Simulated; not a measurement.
**Ta3Ti: from a trial structure to a relaxed crystal**

These are results of DFT PBE, scalar-relativistic, plane waves, PAW, not measurements. Cutoff 420 eV, Γ-centred k mesh, Gaussian smearing, no spin polarisation in the final step.

A relaxed cell is given with its space group left out.

```xyz
8
Lattice="5.2619 0.0000 0.0000 0.0000 5.2619 0.0000 0.0000 0.0000 5.2619" Properties=species:S:1:pos:R:3 pbc="T T T"
Ti    0.0000    0.0000    0.0000
Ti    2.6310    2.6310    2.6310
Ta    0.0000    2.6310    1.3155
Ta    0.0000    2.6310    3.9465
Ta    1.3155    0.0000    2.6310
Ta    3.9465    0.0000    2.6310
Ta    2.6310    3.9465    0.0000
Ta    2.6310    1.3155    0.0000
```

Energies over the elements count from the elements' standard structures at the same level, with no empirical corrections.

(1) What space group does it have?

(2) What is its formation energy per atom?

(3) Is it a metal?

Results:

(1) Pm-3n (No. 223). Conventional cell: a = 5.262 Å. Ti is coordinated by 12 Ta at 2.94 Å; Ta has 2 Ta at 2.63 Å, 4 Ti at 2.94 Å and 8 Ta at 3.22 Å.

(2) 0.03 eV/atom.

(3) Yes, bands cross the Fermi level on the 8×8×8 mesh.

The final run used a 8×8×8 mesh on its 8-atom cell and 0.10 eV smearing. For metals, differences of a few meV/atom aren't resolved. Spin–orbit coupling is left out. The cell came from a trial start, so Ta3Ti may not exist in this structure.

Cost: 3 runs of about 1.8 core-minutes in all, on Intel Xeon 6975P-C (Granite Rapids) (shared hosts).